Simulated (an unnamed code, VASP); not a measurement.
One calculation of ZnSe, two programs

The input INCAR:

```
PREC     = Accurate       # precision mode
ENCUT    = 520            # plane-wave cutoff, eV
EDIFF    = 1E-6           # SCF threshold, eV
ISMEAR   = 0              # smearing method
SIGMA    = 0.01           # smearing width, eV
LREAL    = F              # projectors in reciprocal space
LASPH    = T              # aspherical terms in the spheres
NELM     = 100            # most SCF steps
ALGO     = Fast           # electronic algorithm
ISIF     = 2              # what is computed and relaxed
LWAVE    = F              # write WAVECAR
LCHARG   = F              # write CHGCAR
GGA      = PS             # functional
NBANDS   = 16             # bands
```

KPOINTS

```
regular mesh
0
Gamma
  9 9 9
```

The input POSCAR:

```
ZnSe
1.0
    0.0464510442      2.8497045980      2.8497045980
    2.8497045980      0.0464510442      2.8497045980
    2.8497045980      2.8497045980      0.0464510442
Zn Se
1 1
Direct
    0.0013767438      0.0013767438      0.0013767438
    0.2486232562      0.2486232562      0.2486232562
```

Input for the unnamed code:

```yaml
crystal:
  lattice:
    - [0.0464510442, 2.849704598, 2.849704598]
    - [2.849704598, 0.0464510442, 2.849704598]
    - [2.849704598, 2.849704598, 0.0464510442]
  atoms:
    - { symbol: Zn, position: [0.0013767438, 0.0013767438, 0.0013767438] }
    - { symbol: Se, position: [0.2486232562, 0.2486232562, 0.2486232562] }
basis:
  ecutwfc: 420
kpoints:
  mp_grid: { grid: [9, 9, 9] }
  band_path:
    path:
      - [0.0, 0.0, 0.0]
      - [0.0, 0.0, 0.0]
      - [0.5, 0.5, 0.0]
      - [0.0, 0.5, 0.5]
      - [0.5, 0.5, 0.5]
      - [0.0, 0.0, 0.5]
      - [0.0063357176, 0.0063357176, 0.0063357176]
      - [-0.0063357176, -0.0063357176, -0.0063357176]
      - [0.0063357176, 0.0063357176, 0.0063357176]
      - [-0.0063357176, -0.0063357176, -0.0063357176]
    npoints: 1
hamiltonian:
  xc: pbesol
scf:
  occupations: { method: fixed }
  n_extra_bands: 5
output:
  forces: true
  stress: true
  eigenvalues: true
```

Alike in both runs: task single point; functional PBEsol; k mesh 9 × 9 × 9; no spin polarisation.

|  | VASP | unnamed code |
| --- | --- | --- |
| version | VASP 6.6.1 | unnamed code |
| potentials or method | VASP PAW PBE potentials, release 64 (Zn, Se) | scalar-relativistic, plane waves, PAW |
| plane-wave cutoff (eV) | 520 | 420 |
| occupations | gaussian, width 0.01 eV | fixed |
| valence electrons in the cell | 18 | 28 |

VASP gave:

```
gap on the k mesh at the Fermi level (eV)       : 1.14
least direct gap on the mesh (eV)               : 1.14
pressure (GPa)                                  : -0.3
largest component of the traceless stress (GPa) : 0.66
```

Problem. Which values does the unnamed code return?

Solution. gap on the k mesh at the Fermi level (eV): 1.14; least direct gap on the mesh (eV): 1.14; pressure (GPa): -0.7; largest component of the traceless stress (GPa): 0.65.

The two sets of potentials don't hold the same shells in valence.

Caveats: the PAW data sets were made with another functional, which shifts forces and pressure a little (VASP). As with any semilocal functional, this PBEsol gap is likely too small.

Time and hardware:

- unnamed code: 1.6 s of wall time on 4 threads of an Intel Xeon Platinum 8488C (Sapphire Rapids), started by `dft run input.yaml --threads 4 --pin off --max-ram 8192MiB --backend cpu --events-out ev --progress --plain --runs-dir out`.

Each time is that of a single run on a shared host, so it is rough. A time includes anything else that the run computed. The unnamed code was a development build.
